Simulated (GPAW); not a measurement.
ZnP:

```
CELL_PARAMETERS angstrom
3.41939 0.00000 0.00000
0.00000 3.41939 0.00000
0.00000 0.00000 3.41939
ATOMIC_POSITIONS crystal
Zn 0.00000 0.00000 0.00000
P 0.50000 0.50000 0.50000
```

The cell was built by a generator and needn't be a form met in nature.

Base run:

```yaml
Program: GPAW 26.7.0
Functional: LDA
Potentials_or_basis: the program's PAW data sets (release 1.2.1) made for this functional
Cutoff: 600 eV
Basis: pw
k_mesh: 8 × 8 × 8
Occupations: fermi-dirac, width 0.05 eV
Spin: no spin polarisation
```

Its results: pressure -16.3 GPa.

Q: The run is repeated on the same cell with these changes: functional from LDA to RPBE. What comes out?

A: Pressure -10.3 GPa.

RPBE binds less tightly than LDA, so the same cell stands under more pressure.

Wall-clock times with 2 atoms in the input: LDA band structure, 26 s; RPBE band structure, 26 s. They ran on one thread of Intel Xeon Platinum 8259CL (Skylake/Cascade Lake). This isn't a like-for-like benchmark. The hosts were shared with other jobs.
